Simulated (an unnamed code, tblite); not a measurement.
## A script for TlAgS2 (GFN1-xTB)

These are simulated results from tblite 0.8.0, not measurements. The cell was built from a prototype and was relaxed with r2SCAN in plane waves (unnamed code). It may be hypothetical. All runs are without spin polarisation.

Space group R3m (No. 160), trigonal; conventional cell a = 4.198 Å, c = 20.342 Å, 25.87 Å³ an atom. Ag has 4 S at 2.49–2.63 Å; Tl has 4 S at 2.49–2.66 Å; S has 1 Tl at 2.49 Å and 3 Ag at 2.49 Å; S has 1 Ag at 2.63 Å and 3 Tl at 2.66 Å.

tblite solves periodic systems at the zone centre alone, so the script builds a cluster of 3×3×1 conventional cells (108 atoms), which folds in a coarse mesh of k points.

The script, run.py:

```python
import json
from ase import Atoms
from ase.build import make_supercell
from ase.units import Bohr, GPa, Hartree
from tblite.interface import Calculator

atoms = Atoms(['Ag', 'Tl', 'S', 'S'],
              cell=[[2.098895, 1.211798, 6.78063], [-2.098895, 1.211798, 6.78063], [-0.0, -2.423595, 6.78063]],
              scaled_positions=[[1.008335, 0.008335, 0.008335], [0.492307, 0.492307, 0.492307], [0.370097, 0.370097, 0.370097], [0.87926, 0.87926, 0.87926]],
              pbc=True)
cluster = make_supercell(atoms, [[0, 3, -3], [3, -3, 0], [-1, -1, -1]])
calc = Calculator('GFN1-xTB', cluster.numbers, cluster.positions / Bohr, lattice=cluster.cell[:] / Bohr, periodic=cluster.pbc)
calc.set('temperature', 0.02 / Hartree)
calc.set('max-iter', 150)
res = calc.singlepoint()
levels = res.get('orbital-energies') * Hartree
nv = round(res.get('orbital-occupations').sum() / 2)
cells = len(cluster) // len(atoms)
out = {'energy_per_cell': res.get('energy') * Hartree / cells, 'homo': levels[nv - 1], 'lumo': levels[nv],
       'stress': (-res.get('virial') * Hartree / cluster.get_volume() / GPa).tolist(), 'charges': res.get('charges')[:len(atoms)].tolist(), 'electrons': 2 * nv / cells}
json.dump(out, open('results.json', 'w'))
for key, value in out.items():
    print(key, value)
```

Command: `python run.py`.

What it printed:

```
------------------------------------------------------------
  cycle        total energy    energy error   density error
------------------------------------------------------------
      1     -333.0413995185  -3.3258375E+02   7.8876945E-01
      2     -339.0056347978  -5.9642353E+00   3.9358711E-01
      3     -340.1911283431  -1.1854935E+00   2.4624440E-01
      4     -340.6411296591  -4.5000132E-01   5.9418021E-02
      5     -339.9611985576   6.7993110E-01   5.0908028E-02
      6     -340.5341015243  -5.7290297E-01   2.3860774E-02
      7     -340.4554901374   7.8611387E-02   2.6772260E-02
      8     -340.6202909141  -1.6480078E-01   1.3482665E-02
      9     -340.6665871963  -4.6296282E-02   5.0304400E-03
     10     -340.6711736864  -4.5864901E-03   2.5838785E-03
     11     -340.6725909612  -1.4172748E-03   1.1502993E-03
     12     -340.6716787371   9.1222413E-04   2.2904214E-03
     13     -340.6726596398  -9.8090269E-04   1.0812523E-03
     14     -340.6728314898  -1.7184999E-04   7.0849760E-04
     15     -340.6729300383  -9.8548545E-05   3.6805596E-04
     16     -340.6729649493  -3.4910996E-05   7.5595049E-05
     17     -340.6729644232   5.2608345E-07   8.8419499E-05
     18     -340.6729660570  -1.6337543E-06   3.9090779E-05
     19     -340.6729664397  -3.8274339E-07   1.0189112E-05
------------------------------------------------------------

energy_per_cell -343.34013325400844
homo -8.860750814872103
lumo -8.86075066122049
stress [[1.7138554688322438, 7.567201363348042e-06, 3.217548406554739e-07], [7.5672013633720365e-06, 1.713858314647471, -2.4661955461294448e-06], [3.217548406630294e-07, -2.46619554607868e-06, -0.7948881795245942]]
charges [0.1360263975206777, 0.4163589987731029, -0.2853689638738287, -0.26709129281531024]
electrons 26.0
```

The cycle table is in hartree for the whole cluster, and the lines after it are in eV (the energy for one cell). The printed stress is in GPa and positive in compression, and the pressure is its mean diagonal.

GFN1-xTB gives no gap at the points read. On the same cell, plane-wave PBE (unnamed code, 8×8×8 k points and the special points) gives no gap (an overlap of 0.26 eV at the points read) and r2SCAN no gap (an overlap of 0.27 eV at the points read); on shared hosts these took about 16 and 46 core-seconds on the 4-atom cell. Spin-orbit coupling, left out in all these runs, can cut or reorder the gap by tenths of an eV, up to about 1 eV with Pb or Bi.

The same script was run on cells scaled at fixed shape and fractional coordinates:

```csv
volume (Å³/atom),energy (meV/atom),"pressure (GPa, positive in compression)",gap (eV)
22.76,111.6,11.91,0.00
24.32,29.4,5.45,0.00
25.87,0.0,0.88,0.00
27.42,8.3,-2.41,0.00
28.97,43.9,-4.80,0.00
```

A Birch-Murnaghan fit puts the minimum at 26.23 Å³/atom, 1.4 % above the given cell, with a bulk modulus of 60.4 GPa at fixed shape.

xTB was fitted mostly to molecules, and a small cluster samples few k points, so gaps, pressures and kinks along a curve can be far from a solid's.

Spin-orbit coupling is left out; in compounds of Pb, Bi, Tl or Hg it can lower a gap by up to about 1 eV, split its edges or invert the bands.
